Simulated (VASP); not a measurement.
# C3ClH3 in VASP: further runs

One molecule, C3ClH3, is run at these levels: PBE+D3(BJ), PBE, RPBE; tasks: relaxation of the atoms, single point.

All numbers are computed with VASP 6.6.1; they aren't measurements. Logs are shortened: lines on timing, memory, paths and dates and some standing lists are left out, and cuts for length are marked.

### Step 1. The structure

The cell holds a molecule in a box, 7 atoms: a = 14.544 Å, b = 15.044 Å, c = 15.544 Å, α = 90.00°, β = 90.00°, γ = 90.00°.

### Step 2. Relaxation of the atoms, PBE+D3(BJ)

Input file INCAR:

```
ALGO = Fast
EDIFF = 1E-7
EDIFFG = -0.03
ENCUT = 400
GGA = PE
IBRION = 2
ISIF = 2
ISMEAR = 0
ISYM = 0
IVDW = 12
LASPH = True
LCHARG = False
LREAL = False
LWAVE = False
NELM = 80
NSW = 120
PREC = Accurate
SIGMA = 0.01
```

Input file KPOINTS:

```
k-points
0
Gamma
  1 1 1
```

Input file POSCAR:

```
H3C3Cl
1.0
   14.5438257926      0.0000000000      0.0000000000
    0.0000000000     15.0438257926      0.0000000000
    0.0000000000      0.0000000000     15.5438257926
C Cl H
3 1 3
Selective dynamics
Direct
    0.5747489788      0.4197757299      0.5307713943  F F F
    0.5179125635      0.4734946169      0.5107630364  T T T
    0.4525884745      0.5405748450      0.4859251127  T T T
    0.5117268698      0.6403742677      0.4528532701  T T T
    0.6232167316      0.3715712486      0.5486746165  T T T
    0.4083657238      0.5588102153      0.5398024885  T T T
    0.4114406579      0.5186644350      0.4312100815  T T T
```

Potentials or basis: VASP PAW PBE potentials, release 64 (C, Cl, H).

Run with:

```
cat potpaw_PBE.64/C/POTCAR potpaw_PBE.64/Cl/POTCAR potpaw_PBE.64/H/POTCAR > POTCAR
mpirun -np 4 vasp_gam > vasp.out
```

OUTCAR:

```text
EDIFF = 1E-7
   EDIFFG = -0.03
   ENCUT = 400
   GGA = PE
   IBRION = 2
   ISIF = 2
   ISMEAR = 0
   ISYM = 0
   IVDW = 12
   LASPH = True
   LREAL = False
   NELM = 80
   NSW = 120
   PREC = Accurate
 IVDW          = 12

 ion  position               nearest neighbor table
   1  0.575  0.420  0.531-   5 1.05   2 1.20
   2  0.518  0.473  0.511-   1 1.20   3 1.44
   3  0.453  0.541  0.486-   7 1.09   6 1.09   2 1.44   4 1.81
   4  0.512  0.640  0.453-   3 1.81
   5  0.623  0.372  0.549-   1 1.05
   6  0.408  0.559  0.540-   3 1.09
   7  0.411  0.519  0.431-   3 1.09

IMPORTANT INFORMATION: All symmetrisations will be switched off!
NOSYMM: (Re-)initialisation of all symmetry stuff for point group C_1.

----------------------------------------------------------------------------------------

                                     Primitive cell

  volume of cell :    3400.9080

  direct lattice vectors                    reciprocal lattice vectors
    14.543825793  0.000000000  0.000000000     0.068757699  0.000000000  0.000000000
     0.000000000 15.043825793  0.000000000     0.000000000  0.066472453  0.000000000
     0.000000000  0.000000000 15.543825793     0.000000000  0.000000000  0.064334226

  length of vectors
    14.543825793 15.043825793 15.543825793     0.068757699  0.066472453  0.064334226

  position of ions in fractional coordinates (direct lattice)
     0.574748979  0.419775730  0.530771394
     0.517912563  0.473494617  0.510763036
     0.452588474  0.540574845  0.485925113
     0.511726870  0.640374268  0.452853270
     0.623216732  0.371571249  0.548674617
     0.408365724  0.558810215  0.539802489
     0.411440658  0.518664435  0.431210081

  ion indices of the primitive-cell ions
   primitive index   ion index
                 1           1
                 2           2
                 3           3
                 4           4
                 5           5
                 6           6
                 7           7

----------------------------------------------------------------------------------------

 KPOINTS: k-points

Automatic generation of k-mesh.
 Grid dimensions read from file:
 generate k-points for:    1    1    1

 Generating k-lattice:

  Cartesian coordinates                     Fractional coordinates (reciprocal lattice)
     0.068757699  0.000000000  0.000000000     1.000000000  0.000000000  0.000000000
     0.000000000  0.066472453  0.000000000     0.000000000  1.000000000  0.000000000
     0.000000000  0.000000000  0.064334226     0.000000000  0.000000000  1.000000000

  Length of vectors
     0.068757699  0.066472453  0.064334226

  Shift w.r.t. Gamma in fractional coordinates (k-lattice)
     0.000000000  0.000000000  0.000000000

 Subroutine IBZKPT returns following result:
 ===========================================

 Found      1 irreducible k-points:

 Following reciprocal coordinates:
            Coordinates               Weight
  0.000000  0.000000  0.000000      1.000000
   k-points           NKPTS =      1   k-points in BZ     NKDIM =      1   number of bands    NBANDS=     16
   number of dos      NEDOS =    301   number of ions     NIONS =      7
   total plane-waves  NPLWV = ******
   dimension x,y,z NGX =    96 NGY =   98 NGZ =  108
   dimension x,y,z NGXF=   192 NGYF=  196 NGZF=  216
   ions per type =               3   1   3
   NGX,Y,Z   is equivalent  to a cutoff of  10.97, 10.83, 11.55 a.u.
   NGXF,Y,Z  is equivalent  to a cutoff of  21.95, 21.66, 23.10 a.u.
 SYSTEM =  unknown system
   PREC   = accura    normal or accurate (medium, high low for compatibility)
   ISTART =      0    job   : 0-new  1-cont  2-samecut
   ICHARG =      2    charge: 1-file 2-atom 10-const
   ISPIN  =      1    spin polarized calculation?
   LNONCOLLINEAR =      F non collinear calculations
   LSORBIT =      F    spin-orbit coupling
   LASPH  =      T    aspherical Exc in radial PAW
   ENCUT  =  400.0 eV  29.40 Ry    5.42 a.u.  23.72 24.53 25.35*2*pi/ulx,y,z
   NELM   =     80;   NELMIN=  2; NELMDL= -5     # of ELM steps
   EDIFF  = 0.1E-06   stopping-criterion for ELM
   LREAL  =      F    real-space projection
   EDIFFG = -.3E-01   stopping-criterion for IOM
   NSW    =    120    number of steps for IOM
   IBRION =      2    ionic relax: 0-MD 1-quasi-New 2-CG
   NFREE  =      1    steps in history (QN), initial steepest desc. (CG)
   ISIF   =      2    stress and relaxation
   ISYM   =      0    0-nonsym 1-usesym 2-fastsym
   POTIM  = 0.5000    time-step for ionic-motion
   TEBEG  =    0.0;   TEEND  =   0.0 temperature during run
   PSTRESS=    0.0 pullay stress
   NELECT =      22.0000    total number of electrons
   NUPDOWN=      -1.0000    fix difference up-down
   EMIN   =  10.00;   EMAX   =-10.00  energy-range for DOS
   EFERMI =   0.00;   METHOD = LEGACY
   ISMEAR =     0;   SIGMA  =   0.01  broadening in eV -4-tet -1-fermi 0-gaus
   EFERMI_NEDOS =   21; number of points for ismear=-14 and -15
   IALGO  =     68    algorithm
   IMIX   =      4    mixing-type and parameters
     AMIX     =   0.40;   BMIX     =  1.00
     AMIX_MAG =   1.60;   BMIX_MAG =  1.00
  volume/ion in A,a.u.               =     485.84      3278.64
  Fermi-wavevector in a.u.,A,eV,Ry     =   0.305036  0.576434  1.265979  0.093047
  Thomas-Fermi vector in A             =   1.177685
   LORBIT       =      0    0 simple, 1 ext, 2 COOP (PROOUT), +10 PAW based schemes
   GGA     = PE    functional components
   LHFCALC =     F    Hartree Fock is set to
   AEXX    =    0.0000 exact exchange contribution
   IVDW    =    12    specifies the selected vdW correction
   LEPSILON=     F    determine dielectric tensor
   LRPA    =     F    only Hartree local field effects (RPA)
 conjugate gradient relaxation of ions
 non-spin polarized calculation
 RMM-DIIS sequential band-by-band and
 Gauss-broadening in eV      SIGMA  =   0.01
  energy-cutoff  :      400.00
  volume of cell :     3400.91
 maximum number of plane-waves:     30901
 NGX is ok and might be reduce to    96
   NGX = 47   NGY = 49   NGZ = 51

--------------------------------------- Ionic step        1  -------------------------------------------

 number of electron      22.0000002 magnetization

 Free energy of the ion-electron system (eV)
  ---------------------------------------------------
  ext. energy  EPLUGINS =         0.00000000
  ---------------------------------------------------
  free energy    TOTEN  =       -38.13024450 eV

  energy without entropy =      -38.13024450  energy(sigma->0) =      -38.13024450

------------------------ aborting loop because EDIFF is reached ----------------------------------------

 Edisp (eV)   -0.13249

 E8    (eV) :    -0.0424

  FORCE on cell =-STRESS in cart. coord.  units (eV):
  Direction    XX          YY          ZZ          XY          YZ          ZX
  --------------------------------------------------------------------------------------
  -------------------------------------------------------------------------------------
  Total       0.87465     1.12185    -0.20602    -1.40074    -0.59438     0.53679
  in kB       0.41205     0.52851    -0.09706    -0.65989    -0.28001     0.25288
  external pressure =        0.28 kB  Pullay stress =        0.00 kB
[... 112 lines left out ...]
  FREE ENERGIE OF THE ION-ELECTRON SYSTEM (eV)
  ---------------------------------------------------
  free  energy   TOTEN  =       -38.2731678878 eV

  energy  without entropy=      -38.2731678878  energy(sigma->0) =      -38.27316789

[... ionic steps 4 to 29 ...]

--------------------------------------- Ionic step       30  -------------------------------------------

 number of electron      22.0000001 magnetization

------------------------ aborting loop because EDIFF is reached ----------------------------------------

 Edisp (eV)   -0.13112

 E8    (eV) :    -0.0419
[... 79 lines left out ...]
  energy  without entropy=      -38.2907478138  energy(sigma->0) =      -38.29074781

--------------------------------------- Ionic step       32  -------------------------------------------

 number of electron      22.0000001 magnetization

 Free energy of the ion-electron system (eV)
  ---------------------------------------------------
  ext. energy  EPLUGINS =         0.00000000
  ---------------------------------------------------
  free energy    TOTEN  =       -38.15967268 eV

  energy without entropy =      -38.15967268  energy(sigma->0) =      -38.15967268

 E-fermi :  -6.7025     XC(G=0):  -0.4280

 val. band max:       -6.7855062516   @ k =   0.0000   0.0000   0.0000
 cond. band min:      -1.5649911799   @ k =   0.0000   0.0000   0.0000
 fundamental gap:      5.2205150717
 Fermi energy:        -6.7025480043

 k-point     1 :       0.0000    0.0000    0.0000
  band No.  band energies     occupation
      1     -21.6376      2.00000
      2     -19.0552      2.00000
      3     -17.2049      2.00000
      4     -13.3851      2.00000
      5     -11.9444      2.00000
      6     -11.6413      2.00000
[... 8 lines left out ...]
     15       0.0695      0.00000
     16       0.3069      0.00000
[... 36 lines left out ...]
  FREE ENERGIE OF THE ION-ELECTRON SYSTEM (eV)
  ---------------------------------------------------
  free  energy   TOTEN  =       -38.2907794361 eV

  energy  without entropy=      -38.2907794361  energy(sigma->0) =      -38.29077944

 reached required accuracy - stopping structural energy minimisation
```

Wall time 14 min (4 MPI ranks of Intel Xeon 6975P-C (Granite Rapids), shared host); peak memory 0.67 GiB.

Results:

```yaml
Free_energy: -38.2908 eV
Energy_gained_by_relaxing: 4.0 meV/atom
Ionic_steps: 32
Gap_between_the_frontier_levels: 5.22 eV
Dispersion_energy_per_atom: -0.019 eV
```

Step by step:
| step | energy change (eV) | largest force (eV/Å) | pressure (GPa) |
| --- | --- | --- | --- |
| 1 | 0.0000 | 1.0386 | 0.03 |
| 2 | 0.1311 | 5.8590 | -0.05 |
| 3 | -0.0104 | 0.4964 | 0.01 |
| 4 | -0.0103 | 1.5676 | -0.02 |
| 5 | -0.0169 | 0.6759 | -0.01 |
| 6 | -0.0194 | 0.4101 | -0.02 |
| 7 | -0.0205 | 0.2685 | -0.03 |
| 8 | -0.0216 | 0.2183 | -0.03 |
| 9 | -0.0227 | 0.3197 | -0.03 |
| 10 | -0.0237 | 0.1473 | -0.03 |
| 11 | -0.0239 | 0.1407 | -0.04 |
| 12 | -0.0244 | 0.1320 | -0.04 |
| 13 | -0.0255 | 0.1061 | -0.03 |
| 14 | -0.0249 | 0.1706 | -0.02 |
| 15 | -0.0257 | 0.0895 | -0.03 |
| 16 | -0.0259 | 0.0875 | -0.03 |
| 17 | -0.0259 | 0.1242 | -0.03 |
| 18 | -0.0260 | 0.0682 | -0.03 |
| 19 | -0.0261 | 0.1511 | -0.03 |
| 20 | -0.0262 | 0.1010 | -0.03 |
| 21 | -0.0263 | 0.0839 | -0.03 |
| 22 | -0.0267 | 0.0692 | -0.03 |
| 23 | -0.0270 | 0.0940 | -0.03 |
| 24 | -0.0272 | 0.0566 | -0.03 |
| 25 | -0.0273 | 0.0706 | -0.03 |
| 26 | -0.0275 | 0.0949 | -0.03 |
| 27 | -0.0275 | 0.1091 | -0.03 |
| 28 | -0.0277 | 0.0636 | -0.03 |
| 29 | -0.0278 | 0.0961 | -0.03 |
| 30 | -0.0279 | 0.0734 | -0.03 |
| 31 | -0.0280 | 0.0403 | -0.03 |
| 32 | -0.0280 | 0.0280 | -0.03 |

Final structure:
```
C Cl H
1.0
    14.54383    0.00000    0.00000
     0.00000   15.04383    0.00000
     0.00000    0.00000   15.54383
C Cl H
3 1 3
Direct
  0.57475 0.41978 0.53077
  0.51949 0.47593 0.50996
  0.45310 0.54251 0.48527
  0.50706 0.64508 0.45111
  0.62423 0.37059 0.54901
  0.40772 0.55988 0.53917
  0.41077 0.51993 0.43101
```

Caveat: the cutoff is under 1.25 times the usual one of these potentials, so pressure, stress and relaxed cells hold a basis-set (Pulay) error; the standard files for N, O and F lose accuracy on very short bonds.

### Step 3. Single point, PBE

Input file INCAR:

```
ALGO = Fast
EDIFF = 1E-7
ENCUT = 400
GGA = PE
ISIF = 2
ISMEAR = 0
ISYM = 0
LASPH = True
LCHARG = False
LREAL = False
LWAVE = False
NBANDS = 20
NELM = 80
PREC = Accurate
SIGMA = 0.01
```

KPOINTS is that of step 2.

Input file POSCAR:

```
H3C3Cl                                  
1.0
   14.5438257926      0.0000000000      0.0000000000
    0.0000000000     15.0438257926      0.0000000000
    0.0000000000      0.0000000000     15.5438257926
  C               Cl              H             
     3     1     3
Selective dynamics
Direct
     0.5747489788000024    0.4197757299000031    0.5307713942999968   F   F   F
     0.5194940365829439    0.4759317160596336    0.5099616349806922   T   T   T
     0.4530978380196203    0.5425098189856398    0.4852682466343077   T   T   T
     0.5070640420755060    0.6450796838036741    0.4511122269732024   T   T   T
     0.6242294279020585    0.3705885341518627    0.5490070062565697   T   T   T
     0.4077176075263048    0.5598839423940642    0.5391682950567935   T   T   T
     0.4107684839035208    0.5199255523886261    0.4310079962448125   T   T   T
```

Potentials or basis: VASP PAW PBE potentials, release 64 (C, Cl, H).

Run with:

```
cat potpaw_PBE.64/C/POTCAR potpaw_PBE.64/Cl/POTCAR potpaw_PBE.64/H/POTCAR > POTCAR
mpirun -np 4 vasp_gam > vasp.out
```

It took 61 s on 4 MPI ranks of Intel Xeon 6975P-C (Granite Rapids), shared host; peak memory 0.65 GiB.

It converged, with:

```yaml
Free_energy: -38.1597 eV
Largest_force: 0.028 eV/Å
Gap_between_the_frontier_levels: 5.22 eV
```

Forces on the atoms (eV/Å):
```
C    0.026 -0.009  0.003
C    0.014  0.000  0.000
C   -0.009  0.019 -0.005
Cl  -0.012 -0.009  0.003
H   -0.012 -0.010  0.003
H   -0.004  0.006  0.004
H   -0.003  0.002 -0.009
```

Levels at points of the mesh, in eV from the valence-band top:
```tsv
k point	band 7	band 8	band 9	band 10	band 11	band 12	band 13	band 14	band 15	band 16
(0.00, 0.00, 0.00)	-4.01	-0.66	-0.58	-0.16	0.00	5.22	6.22	6.38	6.85	7.09
```

Caveat: the cutoff is under 1.25 times the usual one of these potentials, so pressure, stress and relaxed cells hold a basis-set (Pulay) error; the standard files for N, O and F lose accuracy on very short bonds.

### Step 4. Single point, RPBE

INCAR: that of step 3 with these lines changed.

```diff
@@ -3,3 +3,3 @@
 ENCUT = 400
-GGA = PE
+GGA = RP
 ISIF = 2
```

KPOINTS is that of step 3.

POSCAR is that of step 3.

Run with:

```
cat potpaw_PBE.64/C/POTCAR potpaw_PBE.64/Cl/POTCAR potpaw_PBE.64/H/POTCAR > POTCAR
mpirun -np 4 vasp_gam > vasp.out
```

Wall time 57 s (4 MPI ranks of Intel Xeon 6975P-C (Granite Rapids), shared host); peak memory 0.65 GiB.

It converged, with:

```
Free energy                     : -37.3258 eV
Largest force                   : 0.388 eV/Å
Gap between the frontier levels : 5.24 eV
```

Forces in eV/Å, atoms in the order of the input:
```
C    0.266 -0.263  0.101
C   -0.057  0.047 -0.019
C   -0.208  0.066 -0.027
Cl   0.059  0.171 -0.060
H   -0.003 -0.020  0.007
H   -0.029  0.010  0.028
H   -0.028 -0.011 -0.030
```

Levels at points of the mesh, in eV from the valence-band top:
```csv
k point,band 9,band 10,band 11,band 12,band 13,band 14
"(0.00, 0.00, 0.00)",-0.58,-0.15,0.00,5.24,6.11,6.36
```

Caveat: the cutoff is under 1.25 times the usual one of these potentials, so pressure, stress and relaxed cells hold a basis-set (Pulay) error; the standard files for N, O and F lose accuracy on very short bonds; the PAW data sets were made with another functional, which shifts forces and pressure a little.

### Step 5. Summary

| task | level | cell | atoms held fixed (from 0) | gap on the mesh (eV) | largest force (eV/Å) |
| --- | --- | --- | --- | --- | --- |
| relaxation of the atoms | PBE+D3(BJ) | atoms relaxed | [0] | 5.22 | - |
| single point | PBE | as given | - | 5.22 | 0.03 |
| single point | RPBE | as given | - | 5.24 | 0.39 |

Alike in all rows: potentials or basis VASP PAW PBE potentials, release 64 (C, Cl, H); no spin polarisation; k mesh 1 × 1 × 1; cutoff (eV) 400; smearing gaussian 0.01 eV.

Caveats: the cutoff is under 1.25 times the usual one of these potentials, so pressure, stress and relaxed cells hold a basis-set (Pulay) error; the standard files for N, O and F lose accuracy on very short bonds; the PAW data sets were made with another functional, which shifts forces and pressure a little (some runs).

Total energies depend on the potentials used, so only differences within one code and one set of settings carry meaning.
